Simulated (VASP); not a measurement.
## VASP 6.6.1 run: BaF$_{2}$

INCAR

```
GGA = PE
LASPH = .TRUE.
PREC = Accurate
LREAL = .FALSE.
NSW = 0
ISMEAR = -1
SIGMA = 0.02
NBANDS = 24
LCHARG = .FALSE.
EDIFF = 1E-7
ISIF = 2
ENCUT = 520
NELM = 82
IBRION = -1
LWAVE = .FALSE.
```

KPOINTS

```
KPOINTS created by Atomic Simulation Environment
0
Gamma
8 8 8
0 0 0
```

POSCAR

```
Ba F
 1.0000000000000000
     0.0000000000000000    3.0971637718000000    3.0971637718000000
     3.0661921341000000    0.0000000000000000    3.0971637718000000
     3.0661921341000000    3.0971637718000000    0.0000000000000000
 Ba  F
   1   2
Cartesian
  0.0000000000000000  0.0000000000000000  0.0000000000000000
  1.5330960670499998  1.5485818859000002  1.5485818859000005
  4.5992882011499994  4.6457456577000009  4.6457456577000009
```

The recommended PBE PAW datasets give the neutral cell 24 valence electrons.

Command

```
mpirun -np 1 vasp_std
```

OSZICAR

```
N       E                     dE             d eps       ncg     rms          rms(c)
DAV:   1     0.130631606464E+03    0.13063E+03   -0.12747E+04  2832   0.937E+02
DAV:   2    -0.127610128522E+02   -0.14339E+03   -0.13774E+03  3576   0.226E+02
DAV:   3    -0.187723591296E+02   -0.60113E+01   -0.59840E+01  3624   0.427E+01
DAV:   4    -0.188559493960E+02   -0.83590E-01   -0.83582E-01  3240   0.497E+00
DAV:   5    -0.188571544320E+02   -0.12050E-02   -0.12050E-02  3664   0.499E-01    0.863E+00
DAV:   6    -0.170779659425E+02    0.17792E+01   -0.60608E+00  3216   0.170E+01    0.424E+00
DAV:   7    -0.170678662987E+02    0.10100E-01   -0.22042E-01  3232   0.294E+00    0.227E+00
DAV:   8    -0.170860295848E+02   -0.18163E-01   -0.62514E-02  2952   0.216E+00    0.306E-01
DAV:   9    -0.170907926697E+02   -0.47631E-02   -0.78889E-03  3432   0.540E-01    0.138E-01
DAV:  10    -0.170938886932E+02   -0.30960E-02   -0.26109E-03  3064   0.285E-01    0.349E-02
DAV:  11    -0.170938784146E+02    0.10279E-04   -0.12314E-04  3488   0.776E-02    0.169E-02
DAV:  12    -0.170939012172E+02   -0.22803E-04   -0.32293E-05  2968   0.329E-02    0.389E-03
DAV:  13    -0.170939015351E+02   -0.31788E-06   -0.39325E-07  3600   0.444E-03    0.228E-03
DAV:  14    -0.170939020993E+02   -0.56421E-06   -0.48100E-07  2944   0.460E-03    0.675E-04
DAV:  15    -0.170939020925E+02    0.68339E-08   -0.21981E-08  2824   0.102E-03
   1 F= -.17093902E+02 E0= -.17093902E+02  d E =-.119353E-10
```

Standard output (part)

```
POSCAR found type information on POSCAR BaF
 POSCAR found :  2 types and       3 ions
 LDA part: xc-table for (Slater+PW92), standard interpolation
 POSCAR, INCAR and KPOINTS ok, starting setup
 WAVECAR not read
 entering main loop
```

From OUTCAR

```
k-points           NKPTS =     59   k-points in BZ     NKDIM =     59   number of bands    NBANDS=     24

   NELECT =      24.0000    total number of electrons

   dimension x,y,z NGX =    36 NGY =   32 NGZ =   32
   dimension x,y,z NGXF=    72 NGYF=   64 NGZF=   64

  energy-cutoff  :      520.00
  volume of cell :       58.82
      direct lattice vectors                 reciprocal lattice vectors
     0.000000000  3.097163772  3.097163772    -0.163068711  0.161438024  0.161438024
     3.066192134  0.000000000  3.097163772     0.163068711 -0.161438024  0.161438024
     3.066192134  3.097163772  0.000000000     0.163068711  0.161438024 -0.161438024

 k-points in reciprocal lattice and weights: KPOINTS created by Atomic Simulation Env
   0.00000000  0.00000000  0.00000000       0.002
   0.12500000  0.00000000  0.00000000       0.016
   0.25000000  0.00000000  0.00000000       0.016
   0.37500000  0.00000000  0.00000000       0.016
   0.50000000  0.00000000  0.00000000       0.008
   0.12500000  0.12500000  0.00000000       0.008
   0.25000000  0.12500000  0.00000000       0.031
   0.37500000  0.12500000  0.00000000       0.031
   ...

 E-fermi :  -1.5622

 k-point     1 :       0.0000    0.0000    0.0000
  band No.  band energies     occupation
      1     -25.0870      2.00000
      2     -20.9706      2.00000
      3     -20.9038      2.00000
      4      -9.9044      2.00000
      5      -9.9044      2.00000
      6      -9.9032      2.00000
      7      -3.5591      2.00000
      8      -3.5484      2.00000
      9      -3.5484      2.00000
     10      -2.1111      2.00000
     11      -2.1111      2.00000
     12      -2.0802      2.00000
     13       4.7996      0.00000
     14       7.1608      0.00000
     15       7.2567      0.00000
     16       9.4397      0.00000
     17       9.4397      0.00000
     18       9.5317      0.00000
     19      13.4769      0.00000
     20      13.4769      0.00000
     21      13.5826      0.00000
     22      18.1935      0.00000
     23      21.8388      0.00000
     24      21.9411      0.00000

 k-point     2 :       0.1250    0.0000    0.0000
  band No.  band energies     occupation
      1     -25.0556      2.00000
      2     -20.9857      2.00000
      3     -20.9433      2.00000
      4      -9.9339      2.00000
      5      -9.9307      2.00000
      6      -9.9282      2.00000
      7      -3.4868      2.00000
      8      -3.4812      2.00000
      9      -3.3821      2.00000
     10      -2.2144      2.00000
     11      -2.1315      2.00000
     12      -2.1122      2.00000
     13       5.1557      0.00000
     14       7.1588      0.00000
     15       7.2407      0.00000
     16       9.2724      0.00000
     17       9.4553      0.00000
     18       9.5189      0.00000
     19      12.8412      0.00000
     20      13.8745      0.00000
     21      13.9560      0.00000
     22      19.0151      0.00000
     23      20.3029      0.00000
     24      20.3411      0.00000

 ...

  Total        1.2968476      1.1219135      1.1219135      0.0000000      0.0000000      0.0000000
  in kB       35.3217179     30.5571083     30.5571083      0.0000000      0.0000000      0.0000000
  external PRESSURE =      32.1453115 kB  Pullay stress =       0.0000000 kB

 POSITION                                       TOTAL-FORCE (eV/Angst)
 -----------------------------------------------------------------------------------
      0.00000      0.00000      0.00000        -0.000000     -0.000000     -0.000000
      1.53310      1.54858      1.54858         0.000000      0.000000      0.000000
      4.59929      4.64575      4.64575        -0.000000     -0.000000     -0.000000
 -----------------------------------------------------------------------------------
    total drift:                                0.000000      0.000000      0.000000

  FREE ENERGIE OF THE ION-ELECTRON SYSTEM (eV)
  ---------------------------------------------------
  free  energy   TOTEN  =       -17.0939020925 eV

  energy  without entropy=      -17.0939020925  energy(sigma->0) =      -17.09390209
```

It converged. Results: gap between bands v and c on the k mesh 6.81 eV; least direct gap on the k mesh 6.88 eV; pressure 3.2 GPa. Band v is the last that the valence electrons fill when counted band by band, and c is the next.

On sound settings PBE gives a gap of 6.81 eV on its mesh and a pressure of 3.2 GPa for the intended cell.

The run took about 60 s on one core of a shared host (Intel Xeon Platinum 8488C) and held 0.22 GiB at most.
